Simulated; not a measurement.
The calculation used DFT PBE, scalar-relativistic, plane waves, PAW. Settings: cutoff 420 eV, Γ-centred meshes spaced at most about 0.3 Å⁻¹ (2π included), Gaussian smearing. No spin polarisation.

All energies are static (0 K, no zero-point motion).

Two forms of Mg2Cd3O5 were relaxed alike.

A.

```cif
data_structure
_symmetry_space_group_name_H-M 'I4/mmm'
_symmetry_Int_Tables_number 139
_cell_length_a 3.2603
_cell_length_b 3.2603
_cell_length_c 22.9873
_cell_angle_alpha 90.000
_cell_angle_beta 90.000
_cell_angle_gamma 90.000
_cell_volume 244.34
loop_
_atom_site_label
_atom_site_type_symbol
_atom_site_symmetry_multiplicity
_atom_site_Wyckoff_symbol
_atom_site_fract_x
_atom_site_fract_y
_atom_site_fract_z
_atom_site_occupancy
Mg1 Mg 4 e 0.00000 0.00000 0.20443 1
Cd1 Cd 4 e 0.50000 0.50000 0.10647 1
Cd2 Cd 2 a 0.00000 0.00000 0.00000 1
O1 O 4 e 0.50000 0.50000 0.20682 1
O2 O 4 e 0.50000 0.50000 0.38958 1
O3 O 2 b 0.50000 0.50000 0.00000 1
```

B.

```cif
data_structure
_symmetry_space_group_name_H-M 'R-3m:H'
_symmetry_Int_Tables_number 166
_cell_length_a 3.2140
_cell_length_b 3.2140
_cell_length_c 40.1816
_cell_angle_alpha 90.000
_cell_angle_beta 90.000
_cell_angle_gamma 120.000
_cell_volume 359.45
loop_
_atom_site_label
_atom_site_type_symbol
_atom_site_symmetry_multiplicity
_atom_site_Wyckoff_symbol
_atom_site_fract_x
_atom_site_fract_y
_atom_site_fract_z
_atom_site_occupancy
Mg1 Mg 6 c 0.33333 0.66667 0.06542 1
Cd1 Cd 3 a 0.00000 0.00000 0.00000 1
Cd2 Cd 6 c 0.00000 0.00000 0.20251 1
O1 O 6 c 0.66667 0.33333 0.03682 1
O2 O 6 c 0.66667 0.33333 0.23939 1
O3 O 3 b 0.33333 0.66667 0.16667 1
```

Task: Which would you expect to be lower, and how large is the difference?

Result: B is lower, by 25 meV/atom. A has Mg and Cd ordered on rock salt sites, space group I4/mmm (No. 139), 12.2 Å³/atom and a gap of 0.25 eV on its mesh; B has Mg and Cd ordered on rock salt sites, space group R-3m (No. 166), 12.0 Å³/atom and a gap of 0.83 eV. Counting O atoms around Cd and Mg (those within 1.25 times the shortest such distance or 1.15 times the sum of covalent radii, 1.27 where that leaves under three; a plus sign parts nearer from farther groups; a slash parts the counts of unlike sites), A has Mg 6, Cd 4+2/6 and B has Mg 6, Cd 6. Both come from invented guesses. Shaken at random and relaxed again, B came back.

Kohn–Sham gaps at this level usually fall short of measured ones. Cells without such a test can be saddle points.
